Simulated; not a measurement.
Molecular dynamics on a 1×1×1 supercell (3 atoms) of MoTe2 (3R-MoS2 type), relaxed with r2SCAN+rVV10. Forces come from PBEsol: a Nosé-Hoover thermostat at fixed volume, 200 K, steps of 2 fs. Classical nuclei, no spin polarisation; a few dozen steps show the first response, not equilibrium. The structure comes from a prototype and may be hypothetical.

```yaml
crystal:
  lattice:
    - [1.7734078865, 1.0238775207, 7.104136672]
    - [-1.7734078865, 1.0238775207, 7.104136672]
    - [0.0, -2.0477550413, 7.104136672]
  atoms:
    - { symbol: Mo, position: [-3.68533e-05, -3.68533e-05, -3.68533e-05] }
    - { symbol: Te, position: [0.4174226666, 0.4174226666, 0.4174226666] }
    - { symbol: Te, position: [0.2492808534, 0.2492808534, 0.2492808534] }
kpoints:
  mp_grid: { grid: [4, 4, 4] }
hamiltonian:
  xc: pbesol
scf:
  occupations: { method: fermi_dirac, width: 0.02 }
md:
  ensemble: nvt_nose_hoover
  temperature: 200
  timestep: 2.0
  n_steps: 20
  initial_velocities: maxwell_boltzmann
  seed: 6886
```

Command: `dft run input.yaml --threads 4 --pin off --max-ram 3686MiB --backend cpu --events-out ev --progress --plain --runs-dir out`. It took 6.2 s on 4 threads of AMD EPYC 9R45 96-Core Processor (Zen 5), with other jobs on the host, load about 0.5 per core; peak host memory 0.44 GiB.

Question: How do temperature and energy develop?

Answer: The temperature starts at 200 K, is lowest at step 17 (26 K, 34 fs) and ends at 38 K. The thermostat hasn't had time to restore it. The atoms start on their lattice sites with kinetic energy alone, so much of it first passes into potential energy. By the last step the atoms have moved 0.04 Å in the root mean square, the drift of the whole cell taken out, 0.05 Å at most.
```tsv
step	t (fs)	T (K)	free energy F from step 0 (meV/atom)	kinetic energy (meV/atom)	largest force (eV/Å)
0	0	200	0.0	17.2	0.08
1	2	200	0.0	17.2	0.10
2	4	197	0.3	16.9	0.21
3	6	190	0.8	16.4	0.32
4	8	181	1.6	15.6	0.43
5	10	170	2.6	14.6	0.54
6	12	156	3.8	13.4	0.63
7	14	141	5.1	12.1	0.73
8	16	124	6.6	10.7	0.81
9	18	108	8.0	9.3	0.89
10	20	91	9.4	7.9	0.96
11	22	76	10.8	6.5	1.02
12	24	61	12.0	5.3	1.07
13	26	49	13.1	4.2	1.11
14	28	39	14.0	3.4	1.14
15	30	32	14.6	2.7	1.15
16	32	27	15.0	2.3	1.15
17	34	26	15.2	2.2	1.14
18	36	27	15.1	2.3	1.11
19	38	31	14.7	2.7	1.08
20	40	38	14.1	3.3	1.03
```

Positions (Å) and forces (eV/Å) at step 20:
```
Mo   0.017  -0.028  -0.026    -0.352   0.584   0.769
Te  -0.015   0.012   8.870     0.223  -0.278   0.105
Te   0.002   0.010   5.358     0.129  -0.306  -0.874
```
